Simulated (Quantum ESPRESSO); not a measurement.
TiO:

```
Ti O
1.0
     3.63091    0.00000    0.00000
     0.00000    3.63091    0.00000
     0.00000    0.00000    4.52049
Ti O
2 2
Direct
  0.00000 0.50000 0.00000
  0.50000 0.00000 0.50000
  0.00000 0.00000 0.25000
  0.00000 0.00000 0.75000
```

The cell comes from a database or a generator and needn't be the stable form of this composition.

Alike in all runs: program Quantum ESPRESSO 7.5; functional PBE; potentials or basis GBRV 1.5 PBE; cutoff 612 eV; density cutoff 4898 eV; k mesh 5 × 5 × 4; occupations gaussian, width 0.05 eV; hubbard terms Ti d U = 2 eV.

Starts and where they ended:

```csv
start,free energy over the lowest (meV/atom),net moment (μB),site or absolute moments (μB),gap
"collinear spin, zero start; state nm spin; fixed moment 0; occupations atomic",63.5,0.00,-,-
"collinear spin, ferrimagnetic start of up to 2 μB; state ferri; occupations atomic",0.0,0.00,"Ti +0.72, -0.72; O -0.00",none (metal or under the smearing width)
"collinear spin, antiferromagnetic start of up to 2 μB; state afm; occupations atomic",0.0,0.00,"Ti +0.72, -0.72; O +0.00",none (metal or under the smearing width)
"collinear spin, ferromagnetic start of up to 2 μB; state fm; occupations atomic",63.5,0.00,absolute 0.00,none (metal or under the smearing width)
no spin polarisation; state nm; occupations atomic,63.5,-,-,none (metal or under the smearing width)
```

The spin-polarised runs without a constraint all converged, yet they end up to 63 meV/atom apart: a converged run can sit in a state that isn't the lowest. Allowing spin polarisation gains 63 meV/atom. Runs with fixed or held moments lie higher by the price of the constraint. A still lower state may exist.

Caveats: U without spin polarisation on a metal has little footing (some runs); the total moment is fixed, so each spin has its own Fermi level (some runs).

Run times: 5 timed runs behind this (PBE+U single point; inputs of 4 atoms) took 12 to 59 s of wall time each (median 36 s), on 2 MPI ranks of Arm Neoverse V2. Launch command of the longest: `OMP_NUM_THREADS=1 mpirun -n 2 pw.x -nk 2 -in pw.in > pw.out`. The hosts were shared with other jobs.
